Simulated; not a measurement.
## Every step of a relaxation of BiBr (chair-type layer)

DFT, LDA, PAW with the program's default frozen-core files, scalar-relativistic; a Γ-centred 9×9×1 k mesh, Fermi–Dirac smearing of 0.02 eV, no spin polarisation. The run relaxes the plane's vectors and the atoms.

Command: `dft run input.yaml --threads 2 --pin off --max-ram 5120MiB --backend cpu --events-out ev --progress --plain --runs-dir out` It took 100 s on 2 threads of Arm Neoverse V1, with other jobs on the host, peak memory 0.85 GiB.

```yaml
crystal:
  lattice:
    - [4.8544, 0.0, 0.0]
    - [-2.4272, 4.2040337201, 0.0]
    - [0.0, 0.0, 22.0]
  atoms:
    - { symbol: Bi, position: [0.3333333333, 0.6666666667, 0.4798181818] }
    - { symbol: Bi, position: [0.6666666667, 0.3333333333, 0.5201818182] }
    - { symbol: Br, position: [0.3333333333, 0.6666666667, 0.358] }
    - { symbol: Br, position: [0.6666666667, 0.3333333333, 0.642] }
  periodic: [true, true, false]
kpoints:
  mp_grid: { grid: [9, 9, 1] }
scf:
  occupations: { method: fermi_dirac, width: 0.02 }
hamiltonian:
  xc: lda
  pseudopotentials: { kind: paw }
output:
  forces: true
  stress: true
relax:
  f_tol: 0.01
  max_steps: 60
  cell: {}
```

The program lengthens the vector along the normal, which doesn't repeat.

Each step lists its free energy a cell above the last geometry, the cell vectors (Å), and Cartesian positions (Å) with forces (eV/Å).

The first step:

```
step 1  dF = 812.84 meV
  cell 4.8544 0.0000 0.0000  -2.4272 4.2040 0.0000  0.0000 0.0000 36.2960
  Bi 0.0000 2.8027 10.5560   0.0000 0.0000 -1.2584
  Bi 2.4272 1.4013 11.4440   0.0000 0.0000 1.2584
  Br 0.0000 2.8027 7.8760   0.0000 0.0000 0.5505
  Br 2.4272 1.4013 14.1240   0.0000 0.0000 -0.5505
```

Spin–orbit coupling is left out, which matters for the heavy atoms. The PAW files were made under PBE.

Q: Where does the relaxation end, and by which steps?

A: After 13 geometries, with a shortest distance of 2.649 Å. The further steps:
```
step 2  dF = 598.56 meV
  cell 4.9348 0.0000 0.0000  -2.4674 4.2737 0.0000  0.0000 0.0000 36.2960
  Bi 0.0000 2.8491 10.3614   0.0000 0.0000 0.4582
  Bi 2.4674 1.4246 11.6386   0.0000 0.0000 -0.4582
  Br 0.0000 2.8491 7.7814   0.0000 0.0000 -0.2511
  Br 2.4674 1.4246 14.2186   0.0000 0.0000 0.2511
step 3  dF = 575.90 meV
  cell 4.9613 0.0000 0.0000  -2.4806 4.2966 0.0000  0.0000 0.0000 36.2960
  Bi 0.0000 2.8644 10.4268   0.0000 0.0000 -0.0557
  Bi 2.4806 1.4322 11.5732   0.0000 0.0000 0.0557
  Br 0.0000 2.8644 7.8168   0.0000 0.0000 0.0491
  Br 2.4806 1.4322 14.1832   0.0000 0.0000 -0.0491
step 4  dF = 562.77 meV
  cell 5.0063 0.0000 0.0000  -2.5031 4.3356 0.0000  0.0000 0.0000 36.2960
  Bi 0.0000 2.8904 10.4606   0.0000 0.0000 -0.0857
  Bi 2.5031 1.4452 11.5394   0.0000 0.0000 0.0857
  Br 0.0000 2.8904 7.8490   0.0000 0.0000 0.0825
  Br 2.5031 1.4452 14.1510   0.0000 0.0000 -0.0825
step 5  dF = 545.28 meV
  cell 5.0557 0.0000 0.0000  -2.5278 4.3783 0.0000  0.0000 0.0000 36.2960
  Bi 0.0000 2.9189 10.4989   0.0000 0.0000 -0.0784
  Bi 2.5278 1.4594 11.5011   0.0000 0.0000 0.0784
  Br 0.0000 2.9189 7.8881   0.0000 0.0000 0.0976
  Br 2.5278 1.4594 14.1119   0.0000 0.0000 -0.0976
step 6  dF = 408.59 meV
  cell 5.2916 0.0000 0.0000  -2.6458 4.5826 0.0000  0.0000 0.0000 36.2960
  Bi 0.0000 3.0551 10.6719   0.0000 0.0000 0.2321
  Bi 2.6458 1.5275 11.3281   0.0000 0.0000 -0.2321
  Br 0.0000 3.0551 8.0715   0.0000 0.0000 0.1567
  Br 2.6458 1.5275 13.9285   0.0000 0.0000 -0.1567
step 7  dF = 253.35 meV
  cell 5.3853 0.0000 0.0000  -2.6927 4.6638 0.0000  0.0000 0.0000 36.2960
  Bi 0.0000 3.1092 10.8292   0.0000 0.0000 0.3212
  Bi 2.6927 1.5546 11.1708   0.0000 0.0000 -0.3212
  Br 0.0000 3.1092 8.2264   0.0000 0.0000 0.2249
  Br 2.6927 1.5546 13.7736   0.0000 0.0000 -0.2249
step 8  dF = 117.60 meV
  cell 5.4703 0.0000 0.0000  -2.7351 4.7374 0.0000  0.0000 0.0000 36.2960
  Bi 0.0000 3.1583 11.0087   0.0000 0.0000 0.2037
  Bi 2.7351 1.5791 10.9913   0.0000 0.0000 -0.2037
  Br 0.0000 3.1583 8.4042   0.0000 0.0000 0.0571
  Br 2.7351 1.5791 13.5958   0.0000 0.0000 -0.0571
step 9  dF = 85.69 meV
  cell 5.4442 0.0000 0.0000  -2.7221 4.7148 0.0000  0.0000 0.0000 36.2960
  Bi 0.0000 3.1432 11.0945   0.0000 0.0000 0.2577
  Bi 2.7221 1.5716 10.9055   0.0000 0.0000 -0.2577
  Br 0.0000 3.1432 8.5070   0.0000 0.0000 -0.3184
  Br 2.7221 1.5716 13.4930   0.0000 0.0000 0.3184
step 10  dF = 26.32 meV
  cell 5.3518 0.0000 0.0000  -2.6759 4.6348 0.0000  0.0000 0.0000 36.2960
  Bi 0.0000 3.0899 11.1113   0.0000 0.0000 0.1104
  Bi 2.6759 1.5449 10.8887   0.0000 0.0000 -0.1104
  Br 0.0000 3.0899 8.4936   0.0000 0.0000 -0.0656
  Br 2.6759 1.5449 13.5064   0.0000 0.0000 0.0656
step 11  dF = 0.79 meV
  cell 5.2338 0.0000 0.0000  -2.6169 4.5326 0.0000  0.0000 0.0000 36.2960
  Bi 0.0000 3.0218 11.1666   0.0000 0.0000 0.0769
  Bi 2.6169 1.5109 10.8334   0.0000 0.0000 -0.0769
  Br 0.0000 3.0218 8.5276   0.0000 0.0000 -0.0568
  Br 2.6169 1.5109 13.4724   0.0000 0.0000 0.0568
step 12  dF = 0.06 meV
  cell 5.2332 0.0000 0.0000  -2.6166 4.5321 0.0000  0.0000 0.0000 36.2960
  Bi 0.0000 3.0214 11.1743   0.0000 0.0000 0.0185
  Bi 2.6166 1.5107 10.8257   0.0000 0.0000 -0.0185
  Br 0.0000 3.0214 8.5277   0.0000 0.0000 -0.0085
  Br 2.6166 1.5107 13.4723   0.0000 0.0000 0.0085
step 13  dF = 0.00 meV
  cell 5.2325 0.0000 0.0000  -2.6163 4.5315 0.0000  0.0000 0.0000 36.2960
  Bi 0.0000 3.0210 11.1785   0.0000 0.0000 0.0003
  Bi 2.6163 1.5105 10.8215   0.0000 0.0000 -0.0003
  Br 0.0000 3.0210 8.5297   0.0000 0.0000 -0.0017
  Br 2.6163 1.5105 13.4703   0.0000 0.0000 0.0017
step 14  dF = -3.80 meV  (same geometry on a basis chosen anew; earlier energies don't compare to the last digit)
  cell 5.2325 0.0000 0.0000  -2.6163 4.5315 0.0000  0.0000 0.0000 36.2960
  Bi 0.0000 3.0210 11.1785   0.0000 0.0000 -0.0004
  Bi 2.6163 1.5105 10.8215   0.0000 0.0000 0.0004
  Br 0.0000 3.0210 8.5297   0.0000 0.0000 -0.0010
  Br 2.6163 1.5105 13.4703   0.0000 0.0000 0.0010
```
